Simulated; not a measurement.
A plane-wave DFT run (scalar-relativistic PAW potentials unless the input names others): input and command.

```yaml
crystal:
  lattice:
    - [3.0668484125, 0.0, 0.0]
    - [-1.5334242063, 2.6559686348, 0.0]
    - [0.0, 0.0, 42.3398897016]
  atoms:
    - { symbol: Ta, position: [0.3333333333, 0.6666666667, 0.4701909698], spin: 2.0 }
    - { symbol: Ta, position: [0.6666666667, 0.3333333333, 0.4121010929] }
    - { symbol: C, position: [0.0, 0.0, 0.4403661968] }
    - { symbol: Ta, position: [0.6666666667, 0.3333333333, 0.5878989053] }
    - { symbol: Ta, position: [0.0, 0.0, 0.5298090308] }
    - { symbol: C, position: [0.3333333333, 0.6666666667, 0.5596338045] }
  periodic: [true, true, false]
basis:
  ecutwfc: 420
kpoints:
  mp_grid: { grid: [18, 18, 1] }
hamiltonian:
  xc: pbe
  dispersion: d3bj
scf:
  occupations: { method: gaussian, width: 0.1 }
  max_iter: 75
output:
  forces: true
  eigenvalues: true
  stress: true
```

```bash
dft run input.yaml --threads 2 --pin off --max-ram 5120MiB --backend cpu --events-out ev --progress --plain --runs-dir out
```

Problem. What will the program do with this input?

Solution. The program refuses it, because of a moment without spin polarisation (crystal.atoms[0].spin: not typed → 2.0). Without that key it is accepted.

Abridged log:
```
Error: inconsistent input (magnetization.spin_polarized): false but per-atom `spin:`, `per_species`, `initial_magnetization`, `magnetic_field`, or `spin_locking` is set
```